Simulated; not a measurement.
## Step by step: BiRh, relaxation of cell and atoms

The calculation used DFT, PBE, PAW with the program's default frozen-core files, scalar-relativistic.

Command: `dft run input.yaml --threads 1 --pin off --max-ram 2048MiB --backend cpu --events-out ev --progress --plain --runs-dir out` The run took 18 s on 1 thread of Intel(R) Xeon(R) 6975P-C (Granite Rapids), with other jobs on the host.

```yaml
crystal:
  lattice:
    - [0.0, 3.2195088072, 3.2195088072]
    - [3.2195088072, 0.0, 3.2195088072]
    - [3.2195088072, 3.2195088072, 0.0]
  atoms:
    - { symbol: Rh, position: [0.0, 0.0, 0.0] }
    - { symbol: Bi, position: [0.25, 0.25, 0.25] }
kpoints:
  mp_grid: { grid: [9, 9, 9] }
scf:
  occupations: { method: fermi_dirac, width: 0.05 }
hamiltonian:
  xc: pbe
  pseudopotentials: { kind: paw }
output:
  forces: true
  stress: true
  write_density: true
  write_potential: true
  elf: true
  volumetric_format: npy
relax:
  f_tol: 0.005
  max_steps: 80
  cell: {}
```

No spin–orbit coupling, which matters for the heavy atoms here.

The cell is built from the zincblende type as a first guess.

The cutoff is 420 eV; energies and pressures of the walk include the program's estimate of the Pulay term.

Each frame lists the cell vectors (Å), then Cartesian positions (Å); symmetry keeps all forces zero. Free energies count from the first step, -18798.5378 eV.

The walk took 5 evaluations in all; steps that aren't listed are left out.

Step 1: E = 0.0 meV, P = -7.75 GPa

```
cell 0.0000 3.2195 3.2195 3.2195 0.0000 3.2195 3.2195 3.2195 0.0000
Rh    0.0000    0.0000    0.0000
Bi    1.6098    1.6098    1.6098
```

Step 2: E = -280.5 meV, P = -0.66 GPa

```
cell 0.0000 3.0626 3.0626 3.0626 0.0000 3.0626 3.0626 3.0626 0.0000
Rh    0.0000    0.0000    0.0000
Bi    1.5313    1.5313    1.5313
```

Step 3: E = -281.6 meV, P = 0.27 GPa

```
cell 0.0000 3.0495 3.0495 3.0495 0.0000 3.0495 3.0495 3.0495 0.0000
Rh    0.0000    0.0000    0.0000
Bi    1.5247    1.5247    1.5247
```

(1) How does the relaxation end?

Answers

(1) It converges, with a = 6.106 Å, b = 6.106 Å, c = 6.106 Å, α = 90.00°, β = 90.00°, γ = 90.00° (conventional cell, space group F-43m). The last solve (on a basis chosen afresh for the final cell, so its energy is not quite comparable) gives E = -278.8 meV, P = 0.01 GPa:
```
cell 0.0000 3.0531 3.0531 3.0531 0.0000 3.0531 3.0531 3.0531 0.0000
Rh    0.0000    0.0000    0.0000
Bi    1.5266    1.5266    1.5266
```
